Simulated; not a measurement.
Level of theory: DFT PBE, scalar-relativistic, plane waves, PAW. All cells share a 420 eV cutoff and Γ-centred k meshes spaced at most about 0.3 Å⁻¹ (2π included). No spin polarisation.

These are static total energies at zero pressure.

Question: Which of these relaxed structures of La₂SnO₅ is the lowest in energy?
A. Space group Cmc2_1 (No. 36), orthorhombic, a = 16.456 Å, b = 5.832 Å, c = 5.659 Å. La has 4 O at 2.34–2.42 Å and 2 O at 2.56–2.62 Å; around Sn lie 4 O at 1.94–2.06 Å; O on a site of symmetry 1 has 1 Sn at 1.94 Å and 2 La at 2.56–2.62 Å; O on a site of symmetry m has 2 Sn at 2.05–2.06 Å; 1 more site not described.
B. Space group Cmcm (No. 63), orthorhombic, a = 4.265 Å, b = 12.038 Å, c = 11.181 Å. La has 4 O at 2.32–2.40 Å, 2 O at 2.59–2.63 Å, 3 Sn at 3.63–3.72 Å and 3 La at 3.72–3.79 Å; around Sn lie 6 O at 2.05–2.21 Å and 6 La at 3.63–3.72 Å; O on a site of symmetry m has 1 Sn at 2.05 Å, 2 La at 2.32–2.40 Å and 3 O at 2.81–2.93 Å; O on a second site of symmetry m is surrounded by 1 Sn at 2.17 Å, 2 La at 2.35 Å, 1 La at 2.59 Å and 3 O at 2.81–2.82 Å; 1 more site not described.
C. Space group Pbam (No. 55), orthorhombic, a = 6.659 Å, b = 9.780 Å, c = 3.416 Å. La has 2 O at 2.40 Å, 6 O at 2.59–2.73 Å, 1 O at 3.00 Å, 3 La at 3.37–3.42 Å, 4 Sn at 3.69–3.79 Å and 2 La at 3.70 Å; Sn has 6 O at 2.10–2.17 Å, 2 O at 3.33 Å, 2 Sn at 3.42 Å and 8 La at 3.69–3.79 Å; O on a site of symmetry m has 2 Sn at 2.17 Å, 2 La at 2.62–2.73 Å, 1 O at 2.69 Å, 4 O at 2.88–2.94 Å, 1 La at 3.00 Å and 4 O at 3.11 Å; around O on a second site of symmetry m lie 1 Sn at 2.10 Å and 4 La at 2.59–2.62 Å; 1 more site not described.

Answer: C. The next of these, B, lies 20 meV/atom higher. Counting O atoms around La and Sn (those within 1.25 times the shortest such distance or 1.15 times the sum of covalent radii, 1.27 where that leaves under three; a plus sign parts nearer from farther groups): C has La 8+1, Sn 6; B has La 6, Sn 6; A has La 6, Sn 4. All come from invented guesses.

Cells relaxed within their symmetry can be saddle points. Some types were kept out of the candidates beforehand, so the set may lack a known form.
